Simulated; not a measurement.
The elements of this relaxed trial crystal are hidden behind letters.

```
lattice vectors (Å)
   2.5068    0.0000    0.0000
   0.0000    2.5068    0.0000
   0.0000    0.0000    3.6095
fractional positions
X 0.5000 0.5000 0.5000
Z 0.0000 0.0000 0.0000
```

Method: DFT PBE, scalar-relativistic, plane waves, PAW. Plane waves to 420 eV, a 22×22×16 mesh through Γ for the 2-atom cell and 0.10 eV Gaussian smearing; collinear spin.

| Property | Result |
| --- | --- |
| Space group | P4/mmm (No. 123) |
| Conventional cell | a = 2.507 Å, c = 3.609 Å |
| Volume per atom | 11.34 Å³ |
| Density | 8.95 g/cm³ |
| Energy over the elements | +0.05 eV/atom |
| Gap on the 22×22×16 mesh of the 2-atom cell | 0 eV (a metal) |
| Net moment per atom | 0.00 μB |

Energies are uncorrected and count from the elements' standard states at the same level.

Question: X is a d-block element of period 4 and Z is a d-block element of period 4. Which elements are they?

Answer: X = Cu, Z = Ni, so the formula is CuNi, here in the CuAu (L1_0) type. Density times volume gives a mean mass of 8.95 × 11.34/1.6605 = 61.1 u per atom, and this set has 61.1 u. Around Cu lie 4 Cu at 2.51 Å and 8 Ni at 2.53 Å; Ni has 4 Ni at 2.51 Å and 8 Cu at 2.53 Å. Swapping Cu and Ni gives the same structure, so either order is right.

A structure relaxed within its symmetry needn't be a true minimum.

Wall-clock times with 2 atoms in the input, where recorded: PBE single point, 15 s; PBE cell relaxation (2 runs), 63 s to 22 min each. They ran on one thread of AMD EPYC (Zen 3). Launch command: `dft run input.yaml --threads 1 --pin off --max-ram 2560MiB --backend cpu --events-out ev --progress --plain --runs-dir out`. The times give a sense of scale, and aren't a controlled comparison. The hosts were shared, and the program was a development build.
